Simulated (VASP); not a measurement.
PtRh, 2 atoms in the cell. It takes space group Fm-3m (No. 225, cubic). Conventional cell: a = 4.870 Å, b = 4.870 Å, c = 4.870 Å, α = 90.00°, β = 90.00°, γ = 90.00°. Around Rh (site symmetry m-3m) lie 6 Pt at 2.43 Å. Pt (site symmetry m-3m) is surrounded by 6 Rh at 2.43 Å. The cell was built by a generator and needn't be a form met in nature.

| Property | Result |
| --- | --- |
| Program | VASP 6.6.1 |
| Task | relaxation of cell and atoms |
| Functional | BLYP |
| Potentials or basis | VASP PAW PBE potentials, release 64 (Rh_pv, Pt) |
| Cutoff | 600 eV |
| k mesh | 9 × 9 × 9 |
| Occupations | fermi-dirac, width 0.05 eV |
| Spin | no spin polarisation |
| Further INCAR settings | ALGO = Fast; EDIFF = 1e-07; IBRION = 2; EDIFFG = -0.01; NSW = 60; ISIF = 3 |

Potentials or basis: VASP PAW PBE potentials, release 64 (Rh_pv, Pt).

Run with:

```bash
$ cat potpaw_PBE.64/Rh_pv/POTCAR potpaw_PBE.64/Pt/POTCAR > POTCAR
$ mpirun -np 1 vasp_std > vasp.out
```

Hardware: 1 thread of Intel(R) Xeon(R) 6975P-C (Granite Rapids) (shared host).

Task: How long does it take, and how much memory?

Result: It took 2.1 min on 1 thread of Intel(R) Xeon(R) 6975P-C (Granite Rapids) (shared host), peak memory 0.18 GiB. Counts: scf iterations 100, k points 35, ion steps 8.
